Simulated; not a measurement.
LaOF in the PbFCl-type structure

Computed with an electronic-structure code (plane waves, PAW, 420 eV cutoff): PBE, scalar-relativistic, no spin polarisation, Γ-centred 8×8×4 mesh, 0.05 eV Gaussian smearing; PAW files: the program's generated set soft_2.

```
La O F
1.0
     4.03967    0.00000    0.00000
     0.00000    4.03967    0.00000
     0.00000    0.00000    6.02154
La O F
2 2 2
Direct
  0.50000 0.00000 0.20511
  0.00000 0.50000 0.79489
  0.00000 0.00000 0.00000
  0.50000 0.50000 0.00000
  0.50000 0.00000 0.60819
  0.00000 0.50000 0.39181
```

The Crystallography Open Database holds a cell of this formula and space group, from which this one stands far in volume, proportions or bonds. The database's entry of this formula in the relaxed cell's space group, P4/nmm, has axes of 4.085 × 4.085 × 5.830 Å and 16.21 Å³/atom (2015), the relaxed one 4.040 × 4.040 × 6.022 Å and 16.38.

Cell and atoms are those of this level's equilibrium.

```yaml
Space_group: P4/nmm (No. 129)
Volume: 16.38 Å³/atom
Band_gap: 4.40 eV
Smallest_direct_gap: 4.70 eV
Bader_charges: La 2.12; O -1.29; F -0.83 e
f_electrons_orthogonalised_atomic_orbitals: La 0.29
Formation_energy_from_the_elements_0_K_uncorrected: -3.76 eV/atom
Bulk_modulus_Birch–Murnaghan: 71 GPa
Pressure_derivative_B0′: 5.7
Elastically_stable: no (eigenvalue of -14.1 GPa)
```

Within 0.6 eV of the edges the projected states are 83 % O 2p at the top of the valence band and 77 % La 4f at the bottom of the conduction band. The gap runs from the anion's p states to empty La levels; semilocal functionals put empty 4f levels too low, so in the real crystal the edge is more likely La 5d.

Formal charges La³⁺, O²⁻, F⁻ balance and leave closed shells on every ion, so a band insulator is expected, and the gap is 4.40 eV.

Kohn–Sham gaps of semilocal functionals lie under measured ones, often by a third or more. Spin–orbit coupling, which matters for such heavy elements, is left out.

Wall-clock times with 6 atoms in the input, where recorded: PBE single point, 31 s; PBE fixed-volume relaxation (7 runs), 30 to 37 s each; PBE elastic-constant run, 4.9 min. They ran on 4 threads of Arm Neoverse N1. Launch command: `dft run input.yaml --threads 4 --pin off --max-ram 8192MiB --backend cpu --events-out ev --progress --plain --runs-dir out`. This isn't a like-for-like benchmark. The hosts were shared with other jobs. The program was a development build.
